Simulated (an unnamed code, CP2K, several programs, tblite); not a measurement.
Energy against volume for CaZn2Se3, ordered on the rocksalt lattice (I4/mmm) with 6 atoms a cell, at fixed shape and fractional coordinates, computed by several methods (PBE and r2SCAN, where shown, with plane waves in the unnamed code); the cell shown is that of r2SCAN. With free coordinates or axes held, a curve is too stiff, and on another method's shape its minimum isn't the method's own volume. Space group I4/mmm (No. 139), tetragonal; a = 3.989 Å, c = 16.187 Å in the conventional setting, 21.47 Å³ an atom. Ca is surrounded by 6 Se at 2.82–2.85 Å; Se is surrounded by 5 Zn at 2.50–2.82 Å and 1 Ca at 2.85 Å; Zn is surrounded by 6 Se at 2.50–2.82 Å; Se is surrounded by 2 Zn at 2.74 Å and 4 Ca at 2.82 Å. (Calculated; spin-unpolarised; the phase may be known or hypothetical.) Energies count from each curve's lowest point; fits are third-order Birch-Murnaghan.

```
Ca Se Zn
1.0
    -1.99453    1.99453    8.09372
     1.99453   -1.99453    8.09372
     1.99453    1.99453   -8.09372
Ca Se Zn
1 3 2
Direct
  0.00000 0.00000 0.00000
  0.82377 0.82377 0.00000
  0.17623 0.17623 0.00000
  0.50000 0.50000 0.00000
  0.33075 0.33075 0.00000
  0.66925 0.66925 0.00000
```

GFN2-xTB (tblite), on the shape of the cell shown, as a cluster of 108 atoms at the zone centre:
```tsv
V (Å³/atom)	E (meV/atom)
18.890	131.59
20.178	46.83
21.465	9.57
22.753	0.00
24.041	7.85
```
The fit gives a pressure derivative B′ of 9.0, outside the usual 2 to 7: a trait of the method or a rough curve, so no modulus is quoted.

light PBE (260 eV and a coarse mesh), on the shape of the cell shown:
```
V (Å³/atom)  E (meV/atom)
     19.748         60.30
     20.607         19.50
     21.465         11.41
     22.324          0.00
     23.183         10.37
     24.041         35.43
```
The points scatter about the fit by more than 0.3 meV an atom, since at so low a cutoff the number of plane waves jumps with the volume, so no fit is quoted.

Q: r2SCAN, on the shape of its own relaxed cell, gives
```
V (Å³/atom)  E (meV/atom)
     20.178         17.82
     20.821          4.20
     21.465          0.00
     22.109          3.80
     22.753         14.42
```
What equilibrium volume and bulk modulus follow?

A: V₀ = 21.46 Å³ an atom and B₀ = 66 GPa.

Q: PBE, on the shape of its own relaxed cell, gives
```tsv
V (Å³/atom)	E (meV/atom)
20.664	16.07
21.324	3.77
21.983	0.00
22.643	3.46
23.302	13.04
```
What equilibrium volume and bulk modulus follow?

A: V₀ = 21.98 Å³ an atom and B₀ = 58 GPa.

PBE/DZVP (CP2K), on the shape of the cell shown:
```csv
V (Å³/atom),E (meV/atom)
18.890,119.29
20.178,38.43
21.465,2.82
22.753,0.00
24.041,20.71
```
V₀ = 22.23 Å³ an atom and B₀ = 57 GPa.

Wall time of the runs, where recorded: PBE single point in the unnamed code (11 runs, 6 atoms), 2.5 to 28 s each on 2 threads; r2SCAN single point in the unnamed code (5 runs, 6 atoms), 49 to 53 s each on 2 threads. They ran on Arm Neoverse N1. Each time covers all that its run computed. The hosts were shared, so the times are rough. The unnamed code was a development build.
